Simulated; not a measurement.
All numbers below come from DFT PBE, scalar-relativistic, plane waves, PAW. All cells share a 420 eV cutoff and Γ-centred k meshes spaced about 0.3 Å⁻¹ or finer (0.25 for metals, 2π included). Collinear spin where magnetic atoms keep a moment.

Temperature and zero-point effects are left out.

Two relaxed structures of MoH4Cl:

1. (ferromagnetic moments up to 0.3 μB)

Space group R3m:H (No. 160). a = 3.373 Å, b = 3.373 Å, c = 20.194 Å, α = 90.00°, β = 90.00°, γ = 120.00°
| atom | site | symmetry | x | y | z |
| --- | --- | --- | --- | --- | --- |
| H | 9b | .m | 0.1657 | 0.8343 | 0.2150 |
| H | 3a | 3m | 0.6667 | 0.3333 | 0.1725 |
| Mo | 3a | 3m | 0.6667 | 0.3333 | 0.2553 |
| Cl | 3a | 3m | 0.3333 | 0.6667 | 0.0105 |

2. (no moments)

Space group P3m1 (No. 156). a = 2.953 Å, b = 2.953 Å, c = 16.849 Å, α = 90.00°, β = 90.00°, γ = 120.00°
```tsv
atom	site	symmetry	x	y	z
H	1a	3m.	0.0000	0.0000	0.4875
H	1b	3m.	0.3333	0.6667	0.1240
H	1b	3m.	0.3333	0.6667	0.2408
H	1a	3m.	0.0000	0.0000	0.2820
Mo	1a	3m.	0.0000	0.0000	0.1833
Cl	1b	3m.	0.3333	0.6667	0.4879
```

Question: Which is lower in energy, and by how much?

Answer: Cell 1 is lower, by 63 meV/atom. Cell 1 has space group R3m (No. 160), 11.1 Å³/atom and no gap on its mesh; cell 2 has space group P3m1 (No. 156), 21.2 Å³/atom and no gap. Counting Cl or H atoms around Mo (for each partner element, those within 1.25 times its shortest distance or 1.15 times the sum of covalent radii, where it is the nearest in units of that sum or under 1.3; a plus sign parts groups by distance over the sum of covalent radii), cell 1 has Mo 10 and cell 2 has Mo 1+6. Their magnetic states differ too, which can make part of the margin. Both come from trial cells of a structure search, whose lowest cell (P1, 11.4 Å³/atom) lies 123 meV/atom below the lower of the two.

Weakly bound directions are ill-defined at this level, which has no dispersion term (R3m, P3m1), and this can change margins and order among such cells. With hydrogen, zero-point motion can shift such differences by 10 meV/atom or more. With atoms moved at random, cell 1 (by 123 meV/atom) fell into a lower structure. Cell 2 had no clear such test and can be a saddle point. Some candidate types were left out of the draw beforehand, so a known form may be missing.

Wall times, where recorded: PBE cell relaxation (3 runs, 6 atoms), 40 s to 9.1 min each on 1 to 4 threads; PBE phonon run, 20 min on 3 threads. They ran on Arm Neoverse V1. Launch command of the longest: `dft run input.yaml --threads 3 --pin off --max-ram 7680MiB --backend cpu --events-out ev --progress --plain --runs-dir out`. The times give a sense of scale, and aren't a controlled comparison. The hosts were shared, and the program was a development build.
